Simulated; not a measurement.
AlP:

```
CELL_PARAMETERS angstrom
0.00000 2.82125 2.82125
2.82125 0.00000 2.82125
2.82125 2.82125 0.00000
ATOMIC_POSITIONS crystal
Al 0.50000 0.50000 0.50000
P 0.00000 0.00000 0.00000
```

The cell was built by a generator and needn't be a form met in nature.

| Item | Value |
| --- | --- |
| Program | unnamed code |
| Task | relaxation of cell and atoms |
| Functional | RPBE |
| Potentials or basis | built-in PAW |
| Cutoff | 420 eV (not typed: the program's choice for these potentials) |
| k mesh | 8 × 8 × 8 |
| Occupations | fermi-dirac, width 0.05 eV |
| Spin | no spin polarisation |

At the start: volume 22.46 Å³/atom.

Q: How do energy, volume and symmetry change on relaxing?

A: It ends after 6 steps and the volume is 16.58 Å³/atom (-26.2 %); space group Fm-3m (No. 225, to 0.05 Å).

Step by step:
| step | energy change (eV) | largest force (eV/Å) | volume (Å³) |
| --- | --- | --- | --- |
| 1 | 0.0000 | 0.0000 | 44.91 |
| 2 | -0.5308 | 0.0000 | 38.66 |
| 3 | -0.7463 | 0.0000 | 33.01 |
| 4 | -0.7465 | 0.0000 | 33.19 |
| 5 | -0.7465 | 0.0000 | 33.16 |
| 6 | -0.7458 | 0.0000 | 33.16 |

Final structure:
```xyz
2
Lattice="0.0000 2.5500 2.5500 2.5500 0.0000 2.5500 2.5500 2.5500 0.0000" Properties=species:S:1:pos:R:3 pbc="T T T"
Al    2.5500    2.5500    2.5500
P     0.0000    0.0000    0.0000
```

Caveat: the volume moved by over 15 %; the plane-wave basis is chosen anew once the cell has moved, so the energies of steps on either side of that aren't comparable; the PAW data sets come from PBE, with cores solved anew for the run's functional, which leaves a small shift of forces and pressure.

Run time: the RPBE cell relaxation behind this (2 atoms in its input) took 1.1 s of wall time on 2 threads of AMD EPYC 9R45 (Zen 5), with a peak memory of 0.37 GiB. The command was `dft run input.yaml --threads 2 --pin off --max-ram 5632MiB --backend cpu --events-out ev --progress --plain --runs-dir out`. The host was shared with other jobs. The program was a development build.
